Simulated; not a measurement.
An input:

```yaml
crystal:
  lattice:
    - [2.7451280554, 0.0, 0.0]
    - [0.0, 2.7451280554, 0.0]
    - [0.0, 0.0, 2.7451280554]
  atoms:
    - { symbol: Nb, position: [0.0, 0.0, 0.0] }
hamiltonian:
  xc: r2scan
  pseudopotentials:
    kind: paw
    paw:
      Nb: "pseudopotentials/Nb.paw"
basis:
  ecutwfc: 500
  fft_grid_basis: typed
kpoints:
  mp_grid: { grid: [13, 13, 13], shift: [0, 0, 0] }
magnetization:
  spin_polarized: false
scf:
  occupations: { method: fermi_dirac, width: 0.1 }
  lower_state_search: "off"
output:
  stress: true
```

and its output:

```
Engine: dft, x86_64-unknown-linux-gnu
Pseudopotentials: kind: paw
Pseudopotential: Nb, paw, valence charge 13, recommended cutoff 500 eV (meta_gga) 
Functional definition: r2SCAN
  parameter k0 = 0.174
  parameter k1 = 0.065
  parameter a1 = 4.9479
  exchange = r2scan_x(k0 = k0, k1 = k1, a1 = a1)
  correlation = r2scan_c
Crystal: 1 atoms, lattice volume = 20.687 Å³
Basis set: ecut = 500 eV, 515 PW (Γ), exchange–correlation on 96×96×96 points (64 copies of the dense FFT grid, shifted against one another)
Bands: 11, of which v1, the nominal top of the filled ones, is band 7 counted from 1 (6 counted from 0)
Symmetry: 48 space group operations
Space group: Pm-3m (ITA 221), of the structure as read, at distance tolerance 2.7e-5 Å
k-points: 84 of 2197
Non-local potential: Nb, projectors of the file, l = 0: 3, l = 1: 2, l = 2: 2, l = 3: 1
PAW form: soft (Blöchl's): semilocal exchange-correlation on the pseudo side does not see the compensation charge
PAW frozen core: Nb, regenerated for the run's functional (the file was generated under x = pbe(κ = 0.804, μ = 0.2195149727645171), c = pbe(β = 0.06672455060314922))
PAW one-centre angular grid: Nb, 590 points (default); XC on 160 Gauss nodes
Initial density: superposition of atomic densities (neutral atoms: chi_scale 0, normalization atom), corrected by the library's trained network
Initial wavefunctions: pseudopotential atomic-orbital guess
Functional: x = r2scan, c = r2scan; τ floored in thin density (d = 2e-4 eV/Å³)
SCF iter   1: F=-4562.622364 eV  HF=-4562.622791 eV  |F-HF|=4.26e-4  |Δ(HF+E_count)|=         —  Δρ=8.85e-3  dr2=8.88e-3  dr2_τ=1.02e-2  ethr=1.77e-3  ⟨swp⟩=5.2  Hψ=5712  notcnv=0
SCF iter   2: F=-4562.624731 eV  HF=-4562.624942 eV  |F-HF|=2.10e-4  |Δ(HF+E_count)|=   2.15e-3  Δρ=5.06e-3  dr2=2.50e-3  dr2_τ=2.01e-4  ethr=6.83e-5  ⟨swp⟩=1.9  Hψ=1936  notcnv=0
SCF iter   3: F=-4562.625426 eV  HF=-4562.625401 eV  |F-HF|=2.51e-5  |Δ(HF+E_count)|=   4.59e-4  Δρ=4.77e-4  dr2=2.66e-5  dr2_τ=5.28e-6  ethr=1.93e-5  ⟨swp⟩=2.7  Hψ=1445  notcnv=0
SCF iter   4: F=-4562.625432 eV  HF=-4562.625432 eV  |F-HF|=3.64e-7  |Δ(HF+E_count)|=   3.12e-5  Δρ=8.65e-5  dr2=1.24e-6  dr2_τ=3.21e-7  ethr=2.04e-7  ⟨swp⟩=2.7  Hψ=1512  notcnv=0
iter 5 did not close the SCF: its close was put off for the readings that it lacked (scf_convergence_deferred on its scf_iter line)
SCF iter   5: F=-4562.625432 eV  HF=-4562.625432 eV  |F-HF|=6.77e-8  |Δ(HF+E_count)|=   8.99e-8  Δρ=2.33e-5  dr2=4.01e-8  dr2_τ=6.31e-9  ethr=9.54e-9  ⟨swp⟩=2.1  Hψ=1369  notcnv=0
SCF iter   6: F=-4562.625432 eV  HF=-4562.625432 eV  |F-HF|=1.29e-9  |Δ(HF+E_count)|=   8.23e-8  Δρ=2.38e-6  dr2=5.17e-10  dr2_τ=5.85e-11  ethr=3.09e-10  ⟨swp⟩=2.3  Hψ=3241  notcnv=0
SCF 1 converged in 6 iterations: F = -4562.625432 eV  dr2 = 5.17e-10
SCF converged after 6 iterations
Free energy (F): -4562.625432 eV
Harris-Foulkes:  -4562.625432 eV  (|F-HF|=1.29e-9)
Internal energy: -4562.593509 eV  (E = F + TS)
E sigma→0 (E₀):  -4562.609471 eV
Entropy (-TS):   -0.031923 eV (-31.923 meV/atom)
Fermi energy:    15.205912 eV
--- Per-component energies (eV) ---
  E_band       = -114.231899
  E_kinetic    = 392.813558
  E_local      = -820.063182  (includes V_loc(G=0)·N_el)
  E_nonlocal   = 121.194893
  E_hartree    = 260.475017
  E_xc         = -168.493725
  E_vxc        = -235.163839  (∫ρ·V_xc dr)
  E_paw        = -3090.703771  (= ΣΔE_a)
  E_vpaw       = -108.894294  (= ΣTr[D̂ρ^β])
  E_aug_tail   = 0.000004  (compensation charges beyond the density's cutoff)
  E_vtau       = 14.930781  (kinetic-family band-sum trace: ∫τ·v_τ [+ j·A + Jᵃ·Aᵃ] dr)
  E_ewald      = -1257.623873
  E_core_change = -0.192431  (= ΣΔE_core)
  E_smearing   = -0.031923  (= −TS)
  E_closure    = 0.000000  (closes the sum)
  Σ components = -4562.625432   (vs F -4562.625432, Δ=0.00e0)
--- Stress (GPa, compression-positive) ---
       -5.373490       0.000000       0.000000
        0.000000      -5.373490       0.000000
        0.000000       0.000000      -5.373490
  P = ⅓ Tr σ = -5.3735 GPa (-53.735 kbar)
```

Command:

```sh
dft run input.yaml --threads 1 --pin off --max-ram 3584MiB --backend cpu --events-out ev --progress --plain --runs-dir out
```

On 1 thread of Intel(R) Xeon(R) Platinum 8259CL CPU @ 2.50GHz (Skylake/Cascade Lake) (shared host) this took about 5 s of wall time and 4.8 s of CPU time.
